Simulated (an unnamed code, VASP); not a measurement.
## Two plane-wave programs on InGaN2

```
In Ga N
1.0
     3.35408    0.00000    0.00000
    -1.67704    2.90472    0.00000
     0.00000    0.00000   10.99545
In Ga N
2 2 4
Direct
  0.33333 0.66667 0.99071
  0.66667 0.33333 0.26077
  0.33333 0.66667 0.51158
  0.66667 0.33333 0.74160
  0.33333 0.66667 0.18554
  0.33333 0.66667 0.68864
  0.66667 0.33333 0.45840
  0.66667 0.33333 0.91676
```

Alike in both runs: functional PBEsol; k mesh 6 × 6 × 2; occupations gaussian, width 0.1 eV; no spin polarisation.

The unnamed code relaxed the structure, and its values are those at the end. VASP's run is a single point on that final structure, the one shown.

```csv
,VASP,unnamed code
version,VASP 6.6.1,unnamed code
potentials or method,"VASP PAW PBE potentials, release 64 (In_d, Ga_d, N)","scalar-relativistic, plane waves, PAW"
plane-wave cutoff (eV),520,420
valence electrons in the cell,72,72
```

The unnamed code gave:

| Item | Value |
| --- | --- |
| gap on the k mesh at the Fermi level (eV) | 0.22 |
| least direct gap on the mesh (eV) | 0.22 |
| pressure (GPa) | 0.0 |
| rms of the force components (eV/Å) | 0.006 |

Task: Which values does VASP return?

Result: gap on the k mesh at the Fermi level (eV): 0.21; least direct gap on the mesh (eV): 0.21; pressure (GPa): 0.1; rms of the force components (eV/Å): 0.013.

With one functional, cell and mesh, what is left measures potentials, basis and numerics. The unnamed code warned: «pseudo_functional_mismatch».

Caveats: the PAW data sets were made with another functional, which shifts forces and pressure a little (VASP); spin-orbit coupling is left out, which moves the levels of the heavy elements.

Time and hardware:

- unnamed code: 5.2 s of wall time on 4 threads of an Intel Xeon 6975P-C (Granite Rapids), started by `dft run input.yaml --threads 4 --pin off --max-ram 12288MiB --backend cpu --events-out ev --progress --plain --runs-dir out`.

Each time is that of a single run on a host shared with other jobs, which can slow it. The unnamed code's time covers its whole relaxation, of 6 steps. The unnamed code was a development build.
